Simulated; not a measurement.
Method: DFT PBE, scalar-relativistic, plane waves, PAW. All cells share a 420 eV cutoff and Γ-centred k meshes spaced about 0.3 Å⁻¹ or finer (0.25 for metals, 2π included). Collinear spin in cells that started with moments and kept them past the coarse steps, no spin elsewhere.

Temperature and zero-point effects are left out. All come from trial cells, and lower structures may exist.

Task: These unrelaxed guesses for Ti4As2Se are each relaxed within their symmetry. Order them by the energy at which they end, lowest first.
A.

Space group I-42d (No. 122). a = 7.970 Å, b = 7.970 Å, c = 7.970 Å, α = 90.00°, β = 90.00°, γ = 90.00°
| atom | site | symmetry | x | y | z |
| --- | --- | --- | --- | --- | --- |
| Ti | 16e | 1 | 0.4300 | 0.1800 | 0.4450 |
| As | 8d | .2. | 0.2500 | 0.6250 | 0.8750 |
| Se | 4a | -4.. | 0.0000 | 0.5000 | 0.2500 |

B.

Space group P-3m1 (No. 164). a = 3.600 Å, b = 3.600 Å, c = 11.290 Å, α = 90.00°, β = 90.00°, γ = 120.00°
```csv
atom,site,symmetry,x,y,z
Ti,2d,3m.,0.3333,0.6667,0.1350
Ti,2d,3m.,0.6667,0.3333,0.5800
As,2c,3m.,0.0000,0.0000,0.2770
Se,1a,-3m.,0.0000,0.0000,0.0000
```

C.

Space group R-3m:H (No. 166). a = 3.750 Å, b = 3.750 Å, c = 31.200 Å, α = 90.00°, β = 90.00°, γ = 120.00°
| atom | site | symmetry | x | y | z |
| --- | --- | --- | --- | --- | --- |
| Ti | 6c | 3m | 0.6667 | 0.3333 | 0.0450 |
| Ti | 6c | 3m | 0.0000 | 0.0000 | 0.1380 |
| As | 6c | 3m | 0.3333 | 0.6667 | 0.0900 |
| Se | 3a | -3m | 0.0000 | 0.0000 | 0.0000 |

Result: A (ends in I-42d, 0 meV/atom), B (ends in P-3m1, 184 meV/atom), C (ends in R-3m, 208 meV/atom).

Cells relaxed within their symmetry can be saddle points. Some structure types and database cells were kept out of the candidates from the start, so a known form may be missing.

Timing: 6 of the runs behind this (PBE cell relaxation; inputs of 7 to 14 atoms) took 2.8 to 32 min of wall time each (median 6.6 min), on one thread of Intel Xeon at 2.5 GHz (Skylake/Cascade Lake). Launch command: `dft run input.yaml --threads 1 --pin off --max-ram 2560MiB --backend cpu --events-out ev --progress --plain --runs-dir out`. The hosts were shared with other jobs. The program was a development build.
